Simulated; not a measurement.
# BaBrI (Janus 1T monolayer) from LDA to hybrids

All numbers come from a PAW code. All values are calculated for a non-magnetic cell, which may be hypothetical.

BaBrI as a Janus 1T monolayer, relaxed with r2SCAN. The sheet's in-plane cell has a = 5.050 Å, b = 5.050 Å (γ = 120.0°), and its outermost atoms lie 3.31 Å apart along the normal. Around Ba lie 3 Br at 3.26 Å and 3 I at 3.46 Å; around Br lie 3 Ba at 3.26 Å; around I lie 3 Ba at 3.46 Å.

```xyz
3
Lattice="5.0504 0.0000 0.0000 -2.5252 4.3738 0.0000 0.0000 0.0000 31.8809" Properties=species:S:1:pos:R:3 pbc="T T F"
Ba    0.0000    0.0000    9.1342
Br    0.0000    2.9159   10.5893
I     2.5252    1.4579    7.2765
```
Two periodic directions, a and b.

Relaxed lattice by functional, symmetry kept:
```csv
functional,k mesh,a (Å),thickness (Å)
PBE,6×6×1,5.054,3.33
r2SCAN,6×6×1,5.050,3.31
PBEsol,6×6×1,4.963,3.27
LDA,6×6×1,4.886,3.25
```

Band edges at fixed r2SCAN geometry:

| level | k mesh | gap (eV) | kind | edges | least direct gap (eV) | rough cost |
| --- | --- | --- | --- | --- | --- | --- |
| LDA | 6×6×1 | 4.35 | indirect | Γ → M | 4.37 | 15 core-seconds |
| PBE | 6×6×1 | 4.53 | indirect | Γ → M | 4.61 | 30 core-seconds |
| PBE+SOC | 6×6×1 | 4.23 | indirect | Γ → M | 4.32 | 110 core-seconds |
| r2SCAN | 6×6×1 | 5.01 | indirect | Γ → M | 5.15 | 40 core-seconds |
| HSE06 | 6×6×1 | 5.56 | indirect | Γ → M | 5.61 | 18 core-minutes |
| PBE0 | 6×6×1 | 6.30 | indirect | Γ → M | 6.31 | 18 core-minutes |
| r2SCAN0 | 6×6×1 | 6.57 | indirect | Γ → M | 6.70 | 28 core-minutes |

PBE: smearing of 0.02 eV; the others have fixed occupations.
Wave cutoffs: 420 eV, 500 eV (r2SCAN, r2SCAN0).
Costs come from shared machines and give only the order; PBE's includes the band path. The runs had 4 threads of Arm Neoverse V2, with other jobs on the host.

HSE06 gives an indirect gap of 5.56 eV, from Γ to M; the least direct gap is 5.61 eV at Γ. Spin-orbit coupling changes the PBE gap by -0.29 eV, to 4.23 eV.

r2SCAN covers 46 % of the step from PBE to HSE06. Spin-orbit coupling moves the least or the direct gap by up to 0.29 eV, so it has to be included where a tenth of an eV counts. Direct and least gap lie within 0.04 eV at some levels, so the kind of gap isn't settled.

Only the levels marked +SOC include spin-orbit coupling.

For some runs the program warns that the potential is rough where the density is thin, which bears on empty states near the vacuum.
